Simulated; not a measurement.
**Si3Mo5 under strain: Coordination and 97Mo quadrupole coupling**

Cell: a structure deposited in the COD, relaxed with PBE at fixed cell and then changed (z stretched by 1 %, ions relaxed).

```
CELL_PARAMETERS angstrom
-4.81000 4.81000 2.47450
4.81000 -4.81000 2.47450
4.81000 4.81000 -2.47450
ATOMIC_POSITIONS crystal
Si 0.75000 0.75000 0.00000
Si 0.25000 0.25000 0.00000
Si 0.16725 0.66725 0.83450
Si 0.66725 0.83275 0.50000
Si 0.83275 0.33275 0.16550
Si 0.33275 0.16725 0.50000
Mo 0.25000 0.75000 0.50000
Mo 0.75000 0.25000 0.50000
Mo 0.72393 0.57638 0.30031
Mo 0.57638 0.27607 0.85245
Mo 0.27607 0.42362 0.69969
Mo 0.42362 0.72393 0.14755
Mo 0.77607 0.07638 0.85245
Mo 0.92362 0.77607 0.69969
Mo 0.22393 0.92362 0.14755
Mo 0.07638 0.22393 0.30031
```

Atom numbers follow the list; atoms alike are taken as one site, whose name carries the number of the first.

Computed with an electronic-structure code: DFT, PBE, plane waves and PAW, scalar-relativistic, 420 eV cutoff, Γ-centred 8×8×8 k-points, Fermi–Dirac smearing 0.05 eV.

Q(97Mo) = 255.0 mb.

Task: Rank these Mo sites by |C_Q|, smallest first.
A. Mo9: 6 Si at 2.53–2.83 Å, 9 Mo at 2.72–3.22 Å
B. Mo7: 10 Mo at 2.47–3.02 Å, 4 Si at 2.59 Å

Result: B (5.29 MHz, η = 0.00), A (32.3 MHz, η = 0.66).

An axis of threefold or higher order runs through Mo7, so V_zz lies along it and η is zero.

With no gap above 0.1 eV, as in a metal, the gradients can converge slowly in k. Without spin–orbit coupling (the program notes it for Mo) the gradients can shift by some per cent, and by up to a factor of two, as the program warns.

The run behind this (16 atoms in its input) took 35 s of wall time on 4 threads of Intel Xeon Platinum 8375C (Ice Lake), with a peak memory of 1.6 GiB. Launch command: `dft run input.yaml --threads 4 --pin off --max-ram 8192MiB --backend cpu --events-out ev --progress --plain --runs-dir out`. The host was shared, and the program was a development build.
